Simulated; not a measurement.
# ZnF2 with Se replacing F — gradients around a point defect

Defect: Se replacing F, cell charge -1, 24 atoms; a supercell of ZnF2 (space group Pbcn) built from a Materials Project structure (computed, not necessarily an observed phase), with the ions relaxed around the defect (PBE).

```yaml
crystal:
  lattice:
    - [0.00000, 5.65624, 5.14289]
    - [4.68135, 0.00000, 5.14289]
    - [4.68135, 5.65624, 0.00000]
  atoms:
    - { symbol: Zn, position: [0.45787, 0.29592, 0.21362] }
    - { symbol: Zn, position: [0.97867, 0.77996, 0.70346] }
    - { symbol: Zn, position: [0.54731, 0.71076, 0.27733] }
    - { symbol: Zn, position: [0.06065, 0.21103, 0.80219] }
    - { symbol: Zn, position: [0.05213, 0.21062, 0.27626] }
    - { symbol: Zn, position: [0.54136, 0.69789, 0.79047] }
    - { symbol: Zn, position: [0.50710, 0.28024, 0.68327] }
    - { symbol: Zn, position: [0.96077, 0.78764, 0.20429] }
    - { symbol: Se, position: [0.88748, 0.15626, 0.66604] }
    - { symbol: F, position: [0.47277, 0.60523, 0.12771] }
    - { symbol: F, position: [0.78213, 0.12173, 0.12794] }
    - { symbol: F, position: [0.30887, 0.61603, 0.58997] }
    - { symbol: F, position: [0.36907, 0.22038, 0.54054] }
    - { symbol: F, position: [0.86844, 0.70097, 0.04697] }
    - { symbol: F, position: [0.39896, 0.03925, 0.21690] }
    - { symbol: F, position: [0.88069, 0.55103, 0.74114] }
    - { symbol: F, position: [0.12071, 0.46650, 0.29061] }
    - { symbol: F, position: [0.57902, 0.94936, 0.79630] }
    - { symbol: F, position: [0.16226, 0.27942, 0.95322] }
    - { symbol: F, position: [0.65169, 0.75570, 0.46227] }
    - { symbol: F, position: [0.71141, 0.37469, 0.34277] }
    - { symbol: F, position: [0.20844, 0.87064, 0.89585] }
    - { symbol: F, position: [0.44431, 0.43613, 0.90408] }
    - { symbol: F, position: [0.04789, 0.88261, 0.34680] }
```

Atom numbers follow the list; atoms alike are taken as one site, whose name carries the number of the first.

The defect sits at fractional position (0.8875, 0.1563, 0.6660).

The numbers come from a DFT calculation (r2SCAN, plane waves and PAW, scalar-relativistic, 500 eV cutoff, Γ-centred 3×3×3 k-points, Fermi–Dirac smearing 0.01 eV, cell charge -1).

V_zz is the principal component of the electric field gradient with the largest magnitude, η = (V_xx − V_yy)/V_zz and C_Q = eQV_zz/h.

Moments used: Q(67Zn) = 122.0 mb. A dash for C_Q marks nuclei without such a moment.

The last gradient column comes from a run on the pure host: its own cell of 12 atoms at the same lattice, r2SCAN, 6×5×5 k-points, ions relaxed with PBE. Small differences can come from the two k-meshes.

Question: List the sites by distance from the defect with their parameters.

Answer: The run is not spin-polarised.

| site | atoms alike | distance (Å) | to the next image (Å) | V_zz (10²¹ V/m²) | η | C_Q (MHz) | V_zz (η) in the pure host |
| --- | --- | --- | --- | --- | --- | --- | --- |
| Se | 1 | 0.00 | 6.95 | -6.41 | 0.85 | – | F -8.12 (0.60) |
| Zn2 | 1 | 2.28 | 4.86 | -7.59 | 0.36 | -22.4 | -0.97 (0.08) |
| Zn4 | 1 | 2.29 | 5.57 | -6.53 | 0.49 | -19.3 | -0.97 (0.08) |
| Zn5 | 1 | 2.31 | 5.24 | -7.91 | 0.12 | -23.3 | -0.97 (0.08) |
| Zn7 | 1 | 2.53 | 5.30 | 1.97 | 0.24 | 5.80 | -0.97 (0.08) |
| F23 | 1 | 2.82 | 5.00 | -8.85 | 0.32 | – | -8.12 (0.60) |
| F18 | 1 | 2.86 | 5.09 | 8.48 | 0.29 | – | -8.12 (0.60) |
| F21 | 1 | 2.88 | 5.06 | -6.86 | 0.40 | – | -8.12 (0.60) |
| F17 | 1 | 2.92 | 5.03 | -7.77 | 0.85 | – | -8.12 (0.60) |
| F11 | 1 | 2.93 | 4.58 | -8.75 | 0.84 | – | -8.12 (0.60) |
| F24 | 1 | 2.97 | 5.02 | -6.80 | 0.54 | – | -8.12 (0.60) |
| F16 | 1 | 2.99 | 4.03 | -8.03 | 0.20 | – | -8.12 (0.60) |
| F10 | 1 | 4.27 | 4.99 | -7.79 | 0.71 | – | -8.12 (0.60) |
| Zn3 | 1 | 4.34 | 4.34 | -2.64 | 0.50 | -7.78 | -0.97 (0.08) |

The nearest sites are listed, then the nearest (where missing) and the farthest of each element: 14 of 24 sites, with |V_zz| up to 8.23 on the others.

Against the pure host, among the host's own atoms, the gradient tensor moves most on Zn2 at 2.28 Å, by 8.02 along its most changed direction (V_zz from -0.97 to -7.59, now along another axis); on Zn3, the farthest listed (4.34 Å), it moves by 1.99. On Zn2, Zn4, Zn7 and F18 the largest value lies along another axis than in the host, so the two V_zz can't be compared directly.

The impurity has 4 Zn at 2.28–2.53 Å. It stands 0.6 Å off the host's site.

The defect repeats with the cell of 24 atoms, so it feels its images. Zn3 lies about as near to a second image as to the first, so V_zz and η there (zeros too) aren't those beside a lone defect. A uniform background compensates the cell's charge. With these PAW files V_zz is typically within 2 to 3 % of all-electron values, but misses above 10 % occur on Zn. The cell keeps the host's lattice, and with the defect in it the r2SCAN pressure is 6 GPa (in a charged cell this depends on the convention for the mean potential). Where η is near 1 the sign of V_zz means little.

Hardware: 1 thread of Arm Neoverse V2 (aarch64; 8 cores open to the job, memory cap 3.0 GiB, no GPU), a shared host with a load of 0.9 a core. Wall time 3.6 min, CPU time 3.6 min, peak memory 1.3 GiB.
